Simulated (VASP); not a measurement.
The system is TaTi.

```
Ti Ta
1.0
     0.00000    2.59038    2.59038
     2.59038    0.00000    2.59038
     2.59038    2.59038    0.00000
Ti Ta
1 1
Cartesian
  3.8856 3.8856 3.8856
  0.0000 0.0000 0.0000
```

The cell was built by a generator and needn't be a form met in nature.

```yaml
Program: VASP 6.6.1
Task: relaxation of cell and atoms
Functional: PBE
Potentials_or_basis: VASP PAW PBE potentials, release 64 (Ti_sv, Ta_pv)
Cutoff: 520 eV
k_mesh: 7 × 7 × 7
Occupations: gaussian, width 0.15 eV
Spin: no spin polarisation
```

At the start: pressure 42.7 GPa; volume 17.38 Å³/atom.

**Question.** Where does the relaxation end?

**Answer.** Over 3 steps the energy falls by 780.3 meV/atom and the volume is 25.33 Å³/atom (+45.8 %); space group F-43m (No. 216, to 0.05 Å).

Step by step:
```csv
step,energy change (eV),largest force (eV/Å),pressure (GPa),volume (Å³)
1,0.0000,0.0000,42.72,34.76
2,-1.1849,0.0000,-8.49,63.68
3,-1.5606,0.0000,0.26,50.67
```

Final structure:
```xyz
2
Lattice="0.0000 2.9370 2.9370 2.9370 0.0000 2.9370 2.9370 2.9370 0.0000" Properties=species:S:1:pos:R:3 pbc="T T T"
Ti    4.4055    4.4055    4.4055
Ta    0.0000    0.0000    0.0000
```

Caveat: the volume moved by over 15 % at a fixed basis, so the end points are rough.

Time and hardware: the PBE cell relaxation behind this (2 atoms in its input) took 25 s on one MPI rank of Intel Xeon 6975P-C (Granite Rapids). The command was `mpirun -np 1 vasp_std > vasp.out`. The host was shared with other jobs.
